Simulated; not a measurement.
# Rh3N: from a trial structure to a relaxed crystal

The calculation used DFT PBE, scalar-relativistic, plane waves, PAW. Cutoff 420 eV, Γ-centred k mesh, Gaussian smearing, no spin polarisation in the final step.

Rh3N was placed on the ReO3 structure type (Pm-3m, No. 221), with N in place of Re, Rh in place of O, at a guessed volume.

```xyz
4
Lattice="3.8606 0.0000 0.0000 0.0000 3.8606 0.0000 0.0000 0.0000 3.8606" Properties=species:S:1:pos:R:3 pbc="T T T"
Rh    1.9303    0.0000    0.0000
Rh    0.0000    1.9303    0.0000
Rh    0.0000    0.0000    1.9303
N     0.0000    0.0000    0.0000
```

Cell and atoms relax at zero pressure; the relaxation can't lower the symmetry of the start. After a coarse first stage the cell is made exact in the group found at 0.06 Å.

Energies over the elements count from the elements' standard structures at the same level (N₂ as a molecule), with no empirical corrections.

(1) What does it relax into?

(2) What are its volume, energy, density and gap?

Results:

(1) It keeps Pm-3m (No. 221). The result has the ReO3 structure. Conventional cell: a = 3.967 Å. Rh has 2 N at 1.98 Å; around N lie 6 Rh at 1.98 Å.

```
Rh N
1.0
     3.96723    0.00000    0.00000
     0.00000    3.96723    0.00000
     0.00000    0.00000    3.96723
Rh N
3 1
Direct
  0.50000 0.00000 0.00000
  0.00000 0.50000 0.00000
  0.00000 0.00000 0.50000
  0.00000 0.00000 0.00000
```

(2) The volume per atom is 15.61 Å³ and the density is 8.58 g/cm³. The energy over the elements is 0.55 eV/atom and the gap on the 12×12×12 mesh is 0 eV (a metal).

The final run used a 12×12×12 mesh on its 4-atom cell and 0.10 eV smearing. The k mesh leaves about 4 meV/atom of noise in metals. Symmetry constrained the relaxation, so the result can be a saddle point.

Cost: 3 runs of about 0.63 core-minutes in all, on Intel Xeon Platinum 8488C (Sapphire Rapids) (shared hosts).